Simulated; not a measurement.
Level of theory: DFT PBE, scalar-relativistic, plane waves, PAW. All cells share a 420 eV cutoff and Γ-centred k meshes spaced at most about 0.3 Å⁻¹ (about 0.25 or finer for metals, 2π included). No spin polarisation.

These are static total energies at zero pressure.

**Question.** Order these relaxed structures of TiSi₆Mo by energy, lowest first, with the energy over the lowest of them.
A.

```xyz
8
Lattice="3.3278 0.0000 0.0000 0.0000 3.3278 0.0000 0.0000 0.0000 10.2188" Properties=species:S:1:pos:R:3 pbc="T T T"
Ti    0.0000    0.0000    0.0000
Si    1.6639    1.6639    8.9031
Si    1.6639    1.6639    1.3157
Si    0.0000    0.0000    7.6870
Si    0.0000    0.0000    2.5318
Si    1.6639    1.6639    6.4015
Si    1.6639    1.6639    3.8173
Mo    0.0000    0.0000    5.1094
```

B.

```xyz
8
Lattice="3.8999 0.0000 0.0000 0.0000 1.7188 8.7317 0.0000 -1.7188 8.7317" Properties=species:S:1:pos:R:3 pbc="T T T"
Ti    0.0000    0.0000    1.3459
Si    0.0000    0.0000   12.0288
Si    0.0000    0.0000   14.4146
Si    1.9499    0.0000    5.4800
Si    1.9499    0.0000    3.1452
Si    0.0000    0.0000    7.9259
Si    1.9499    0.0000    9.4557
Mo    1.9499    0.0000   16.0572
```

**Answer.** B (0 meV/atom), A (17 meV/atom). Forms: B Amm2; A P4/mmm. Counting Si atoms around Mo and Ti (those within 1.25 times the shortest such distance or 1.15 times the sum of covalent radii): B has Ti 10, Mo 10; A has Ti 10, Mo 10. B holds Si–Si nets (shortest 2.33 Å); A holds Si–Si bonds in all directions (shortest 2.50 Å). Both come from invented guesses.

The k mesh leaves some 4 meV/atom of noise in the energy of each metallic cell. Cells relaxed within their symmetry can be saddle points. Some candidate types were left out of the draw beforehand, so a known form may be missing.
